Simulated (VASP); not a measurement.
Wanted: the native input for a VASP 6.6.1 run.

* Task: single point
* Functional: r2SCAN
* Potentials or basis: VASP PAW PBE potentials, release 64 (In_d, P)
* Cutoff: 520 eV
* k mesh: 8 × 8 × 8
* Occupations: gaussian, width 0.01 eV
* Spin: no spin polarisation
* Dipole correction: no
* Further INCAR settings: ALGO = Normal; EDIFF = 1e-06; NBANDS = 16

InP:

```xyz
2
Lattice="0.0305 2.9547 2.9547 2.9547 0.0305 2.9547 2.9547 2.9547 0.0305" Properties=species:S:1:pos:R:3 pbc="T T T"
In    0.0052    0.0052    0.0052
P     1.4798    1.4798    1.4798
```

The cell was built by a generator and needn't be a form met in nature.

The cell isn't the ideal one: epitaxial_111 strain -1.0%.

The input as run:

POSCAR

```
InP
1.0
    0.0304948379      2.9547446120      2.9547446120
    2.9547446120      0.0304948379      2.9547446120
    2.9547446120      2.9547446120      0.0304948379
In P
1 1
Direct
    0.0008707377      0.0008707377      0.0008707377
    0.2491292623      0.2491292623      0.2491292623
```

INCAR.step1

```
PREC = Accurate
ENCUT = 520
ISMEAR = 0
SIGMA = 0.01
LREAL = False
LASPH = True
NELM = 60
NBANDS = 16
GGA = PE
ALGO = Normal
EDIFF = 1E-4
LWAVE = True
LCHARG = False
```

INCAR.step2

```
PREC = Accurate
ENCUT = 520
EDIFF = 1E-6
ISMEAR = 0
SIGMA = 0.01
LREAL = False
LASPH = True
NELM = 60
ALGO = Normal
ISIF = 2
LWAVE = False
LCHARG = False
METAGGA = R2SCAN
LMIXTAU = True
NBANDS = 16
ISTART = 1
```

KPOINTS

```
regular mesh
0
Gamma
  8 8 8
```

Potentials or basis: VASP PAW PBE potentials, release 64 (In_d, P).

Launch:

```console
$ cat potpaw_PBE.64/In_d/POTCAR potpaw_PBE.64/P/POTCAR > POTCAR
$ cp INCAR.step1 INCAR
$ mpirun -np 1 vasp_std > vasp.out
$ cp INCAR.step2 INCAR
$ mpirun -np 1 vasp_std > vasp.out
```

Results of the run:

- Pressure: 0.9 GPa
- Band gap on the k mesh: 1.07 eV, direct

Caveat: the PAW data sets were made with another functional, which shifts forces and pressure a little; spin-orbit coupling is left out, which moves the levels of the heavy elements.

It took 53 s on 1 thread of Intel(R) Xeon(R) 6975P-C (Granite Rapids), on a shared host, peak memory 0.22 GiB.
